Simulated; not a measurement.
Theory: DFT PBE, scalar-relativistic, plane waves, PAW. All cells share a 420 eV cutoff and Γ-centred k meshes spaced at most about 0.3 Å⁻¹ (about 0.25 or finer for metals, 2π included). No spin polarisation.

Temperature and zero-point effects are left out.

Two forms of As₃Se₂ were relaxed alike.

A.

```
CELL_PARAMETERS angstrom
1.86317 1.07570 9.55068
-1.86317 1.07570 9.55068
0.00000 -2.15140 9.55068
ATOMIC_POSITIONS crystal
As 0.60891 0.60891 0.60891
As 0.39109 0.39109 0.39109
As 0.00000 0.00000 0.00000
Se 0.22090 0.22090 0.22090
Se 0.77910 0.77910 0.77910
```

B.

```
CELL_PARAMETERS angstrom
5.65362 -1.77649 0.00000
5.65362 1.77649 0.00000
-2.30882 0.00000 18.41988
ATOMIC_POSITIONS crystal
As 0.59469 0.59469 0.87903
As 0.78768 0.78768 0.96134
As 0.40531 0.40531 0.12097
As 0.21232 0.21232 0.03866
As 0.89990 0.89990 0.46471
As 0.10010 0.10010 0.53529
Se 0.14775 0.14775 0.79861
Se 0.85225 0.85225 0.20139
Se 0.45240 0.45240 0.38358
Se 0.54760 0.54760 0.61642
```

Question: Which form is favoured at zero pressure, and by what margin per atom?

Answer: B is lower, by 122 meV/atom. A has space group R-3m (No. 166), 23.0 Å³/atom and no gap on its mesh; B has space group C2/m (No. 12), 37.0 Å³/atom and a gap of 0.64 eV. Counting Se atoms around As (those within 1.25 times the shortest such distance or 1.15 times the sum of covalent radii; a plus sign parts nearer from farther groups; the shortest distance is added where it is long for a bond; a slash parts the counts of unlike sites), A has As 3/6 from 3.9 Å and B has As 2/2+1 from 3.7 Å. B holds As–As chains (shortest 2.47 Å); in A the shortest As–As distance is 2.71 Å, near bonding range too. Both come from invented guesses.

No dispersion correction is applied, so the spacing and binding between layers, chains or molecules are poorly described (R-3m, C2/m), and this can change margins and order among such cells. Kohn–Sham gaps at this level usually fall short of measured ones. In R-3m an odd number of electrons in the primitive cell allows no gap without spin; a larger cell or a magnetic state could open one. Cells relaxed within their symmetry can be saddle points.
